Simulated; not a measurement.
An input:

```yaml
crystal:
  lattice:
    - [0.0, 2.528988024, 2.528988024]
    - [2.528988024, 0.0, 2.528988024]
    - [2.528988024, 2.528988024, 0.0]
  atoms:
    - { symbol: Mn, position: [0.125, 0.125, 0.125], spin: 1.761 }
    - { symbol: Mn, position: [0.875, 0.875, 0.875], spin: -1.761 }
hamiltonian:
  xc: rpbe
  pseudopotentials:
    kind: paw
    paw:
      Mn: "pseudopotentials/Mn.paw"
basis:
  ecutwfc: 420
  fft_grid_basis: typed
kpoints:
  mp_grid: { grid: [12, 12, 12], shift: [0, 0, 0] }
magnetization:
  spin_polarized: true
scf:
  occupations: { method: fermi_dirac, width: 0.05 }
  lower_state_search: "off"
output:
  stress: true
```

Terminal output

```
Engine: dft, aarch64-unknown-linux-gnu
Pseudopotentials: kind: paw
Pseudopotential: Mn, paw, valence charge 15, recommended cutoff 420 eV (normal) 
Functional definition: RPBE
  parameter kappa = 0.804
  parameter beta = 0.06672455060314922
  exchange = rpbe_x(kappa = kappa, mu = beta*pi^2/3)
  correlation = pbe_c(beta = beta)
Crystal: 2 atoms, lattice volume = 32.350 Å³
Basis set: ecut = 420 eV, 609 PW (Γ)
Bands: 21, of which v1, the nominal top of the filled ones, is band 15 counted from 1 (14 counted from 0)
Symmetry: 24 space group operations
Space group: F-43m (ITA 216), of the structure as read, at distance tolerance 3.2e-5 Å
Magnetic group: BNS 227.130 (UNI 1632), of the structure as read, at distance tolerance 3.2e-5 Å
k-points: 72 of 1728 (time reversal used)
Non-local potential: Mn, projectors of the file, l = 0: 3, l = 1: 2, l = 2: 3, l = 3: 1
PAW form: soft (Blöchl's): semilocal exchange-correlation on the pseudo side does not see the compensation charge
PAW frozen core: Mn, regenerated for the run's functional, and the local potential with it (the file was generated under x = pbe(κ = 0.804, μ = 0.2195149727645171), c = pbe(β = 0.06672455060314922))
PAW one-centre angular grid: Mn, 590 points (default); XC on 64 Gauss nodes
Initial density: superposition of atomic densities (chi_scale 0.1, normalization cell)
Starting moments: Σ|m| = 3.522 μB on 2 of 2 sites
Starting magnetic order: antiferromagnet; an inversion exchanges its spin sublattices: spin-degenerate at every k-point
Initial wavefunctions: pseudopotential atomic-orbital guess
Functional: x = rpbe, c = pbe(β = 0.06672455060314922)
iter 1 solved again at ethr=2.29e-3 eV; its pass at ethr=3.10e-3 eV (dr2=6.87e-1 eV) is discarded
SCF iter   1: F=—  HF=-7804.356190 eV  |F-HF|=—  |Δ(HF+E_count)|=         —  Δρ=2.69e-2 (↑2.69e-2 ↓2.69e-2)  dr2=6.91e-1  dr2_m=3.43e-2  M=0.000 μB ∫|m|=3.363 μB  β_m=1.00  ethr=2.29e-3  ⟨swp⟩=1.0  Hψ=15719  notcnv=0
spin=Collinear: Kerker preconditioning applied to the charge; magnetization (m = ρ↑ − ρ↓) channel mixes plain (no charge-response kernel on spin).
SCF iter   2: F=—  HF=-7804.426528 eV  |F-HF|=—  |Δ(HF+E_count)|=   7.03e-2  Δρ=2.13e-2 (↑2.13e-2 ↓2.13e-2)  dr2=4.25e-1  dr2_m=2.32e-2  M=-0.000 μB ∫|m|=3.594 μB  β_m=1.00  ethr=2.29e-3  ⟨swp⟩=2.0  Hψ=3776  notcnv=0
SCF iter   3: F=—  HF=-7804.346094 eV  |F-HF|=—  |Δ(HF+E_count)|=   8.04e-2  Δρ=7.39e-3 (↑7.37e-3 ↓7.39e-3)  dr2=2.15e-2  dr2_m=9.08e-3  M=0.000 μB ∫|m|=3.738 μB  β_m=1.00  ethr=1.42e-3  ⟨swp⟩=2.1  Hψ=4890  notcnv=0
SCF iter   4: F=—  HF=-7804.355358 eV  |F-HF|=—  |Δ(HF+E_count)|=   9.26e-3  Δρ=5.55e-3 (↑5.55e-3 ↓5.48e-3)  dr2=4.37e-3  dr2_m=6.51e-3  M=-0.000 μB ∫|m|=3.844 μB  β_m=1.00  ethr=7.17e-5  ⟨swp⟩=2.4  Hψ=5884  notcnv=0  defer=2
SCF iter   5: F=—  HF=-7804.370556 eV  |F-HF|=—  |Δ(HF+E_count)|=   1.52e-2  Δρ=3.86e-3 (↑3.69e-3 ↓3.86e-3)  dr2=2.23e-3  dr2_m=3.06e-3  M=0.000 μB ∫|m|=3.917 μB  β_m=1.00  ethr=1.46e-5  ⟨swp⟩=2.8  Hψ=5692  notcnv=0  defer=2
SCF iter   6: F=—  HF=-7804.384709 eV  |F-HF|=—  |Δ(HF+E_count)|=   1.42e-2  Δρ=3.40e-3 (↑3.40e-3 ↓2.10e-3)  dr2=8.94e-4  dr2_m=2.06e-3  M=-0.001 μB ∫|m|=3.976 μB  β_m=1.00  ethr=7.42e-6  ⟨swp⟩=2.0  Hψ=6076  notcnv=0  defer=6
SCF iter   7: F=—  HF=-7804.392962 eV  |F-HF|=—  |Δ(HF+E_count)|=   8.25e-3  Δρ=2.46e-3 (↑2.32e-3 ↓2.46e-3)  dr2=1.38e-4  dr2_m=1.58e-3  M=0.000 μB ∫|m|=4.026 μB  β_m=0.30  ethr=2.98e-6  ⟨swp⟩=1.6  Hψ=3544  notcnv=0  defer=6
Mixer restart at iter 7: flushing history
spin-set hold released at iteration 7 (site moments contracting): the magnetisation degrees of freedom join the quasi-Newton model from the next iteration; the mixer history was flushed
SCF iter   8: F=—  HF=-7804.401262 eV  |F-HF|=—  |Δ(HF+E_count)|=   8.30e-3  Δρ=3.41e-3 (↑3.41e-3 ↓3.15e-3)  dr2=7.52e-5  dr2_m=3.14e-3  M=-0.000 μB ∫|m|=4.061 μB  β_m=0.45  ethr=4.59e-7  ⟨swp⟩=2.0  Hψ=5536  notcnv=0  defer=6
SCF iter   9: F=—  HF=-7804.413163 eV  |F-HF|=—  |Δ(HF+E_count)|=   1.19e-2  Δρ=6.94e-3 (↑1.06e-3 ↓6.94e-3)  dr2=1.15e-2  dr2_m=4.71e-3  M=0.005 μB ∫|m|=4.178 μB  β_m=0.82  ethr=2.51e-7  ⟨swp⟩=2.6  Hψ=6180  notcnv=0  defer=8
SCF iter  10: F=—  HF=-7804.424103 eV  |F-HF|=—  |Δ(HF+E_count)|=   1.09e-2  Δρ=1.37e-2 (↑1.37e-2 ↓8.48e-3)  dr2=1.60e-1  dr2_m=2.09e-3  M=-0.017 μB ∫|m|=4.290 μB  β_m=0.36  ethr=2.51e-7  ⟨swp⟩=3.1  Hψ=7212  notcnv=0  defer=8  recentre
SCF iter  11: F=—  HF=-7804.415459 eV  |F-HF|=—  |Δ(HF+E_count)|=   8.64e-3  Δρ=1.74e-3 (↑1.74e-3 ↓1.44e-3)  dr2=5.77e-5  dr2_m=7.42e-4  M=-0.000 μB ∫|m|=4.290 μB  β_m=0.74  ethr=2.51e-7  ⟨swp⟩=2.9  Hψ=7212  notcnv=0  defer=18
SCF iter  12: F=—  HF=-7804.416836 eV  |F-HF|=—  |Δ(HF+E_count)|=   1.38e-3  Δρ=2.28e-4 (↑2.17e-4 ↓2.28e-4)  dr2=2.60e-5  dr2_m=1.06e-5  M=-0.000 μB ∫|m|=4.410 μB  β_m=0.87  ethr=1.92e-7  ⟨swp⟩=2.6  Hψ=6384  notcnv=0  defer=25
SCF iter  13: F=—  HF=-7804.416839 eV  |F-HF|=—  |Δ(HF+E_count)|=   2.51e-6  Δρ=1.68e-4 (↑1.49e-4 ↓1.68e-4)  dr2=3.24e-6  dr2_m=6.14e-6  M=0.000 μB ∫|m|=4.400 μB  β_m=0.93  ethr=8.66e-8  ⟨swp⟩=2.0  Hψ=4253  notcnv=0  defer=30
SCF iter  14: F=—  HF=-7804.416842 eV  |F-HF|=—  |Δ(HF+E_count)|=   3.83e-6  Δρ=3.89e-5 (↑3.81e-5 ↓3.89e-5)  dr2=1.59e-6  dr2_m=9.39e-8  M=0.000 μB ∫|m|=4.405 μB  β_m=0.84  ethr=1.08e-8  ⟨swp⟩=2.0  Hψ=4948  notcnv=0  defer=30
SCF iter  15: F=—  HF=-7804.416842 eV  |F-HF|=—  |Δ(HF+E_count)|=   1.81e-7  Δρ=2.12e-5 (↑2.12e-5 ↓2.10e-5)  dr2=3.00e-7  dr2_m=1.19e-8  M=-0.000 μB ∫|m|=4.406 μB  β_m=0.85  ethr=5.29e-9  ⟨swp⟩=3.0  Hψ=5633  notcnv=0  defer=30
SCF iter  16: F=-7804.416842 eV  HF=-7804.416842 eV  |F-HF|=3.11e-10  |Δ(HF+E_count)|=   2.43e-8  Δρ=5.54e-6 (↑4.75e-6 ↓5.54e-6)  dr2=2.67e-8  dr2_m=1.88e-9  M=0.000 μB ∫|m|=4.406 μB  ethr=3.33e-10  ⟨swp⟩=3.0  Hψ=10730  notcnv=0
SCF 1 converged in 16 iterations: F = -7804.416842 eV  dr2 = 2.67e-8
SCF converged after 16 iterations
Magnetization: 0.0000 μB (15.0000 up, 15.0000 down)
Absolute magnetization: 4.4062 μB (∫|ρ↑−ρ↓|, with the PAW one-centre terms)
Spin contamination: 1.4194 ħ² per cell (⟨S²⟩ above its minimum at these occupations)
Per-site moments (μB) at R_I (Å): [(1.966280377230595, 0.9034442482933763), (-1.966279594327474, 0.9034442482933763)]
Free energy (F): -7804.416842 eV
Harris-Foulkes:  -7804.416842 eV  (|F-HF|=3.11e-10)
Internal energy: -7804.412212 eV  (E = F + TS)
E sigma→0 (E₀):  -7804.414527 eV
Entropy (-TS):   -0.004630 eV (-2.315 meV/atom)
Fermi energy:    12.662134 eV
--- Per-component energies (eV) ---
  E_band       = -547.533600
  E_kinetic    = 613.392792
  E_local      = -4471.463321  (includes V_loc(G=0)·N_el)
  E_nonlocal   = 484.490996
  E_hartree    = 1858.230679
  E_xc         = -227.328693
  E_vxc        = -290.434792  (∫ρ·V_xc dr)
  E_paw        = -2611.085919  (= ΣΔE_a)
  E_vpaw       = -599.981824  (= ΣTr[D̂ρ^β])
  E_aug_tail   = -0.000019  (compensation charges beyond the density's cutoff)
  E_ewald      = -3450.549352
  E_core_change = -0.099375  (= ΣΔE_core)
  E_smearing   = -0.004630  (= −TS)
  E_closure    = -0.000000  (closes the sum)
  Σ components = -7804.416842   (vs F -7804.416842, Δ=0.00e0)
--- Stress (GPa, compression-positive) ---
        7.536793       0.000000       0.000000
       -0.000000       7.536793      -0.000000
        0.000000      -0.000000       7.536793
  P = ⅓ Tr σ = 7.5368 GPa (75.368 kbar)
```

The RPBE equation of state behind this (2 atoms in its input) took 8.7 s on 2 threads of Arm Neoverse V1. The host was shared, so the time is rough. The program was a development build.
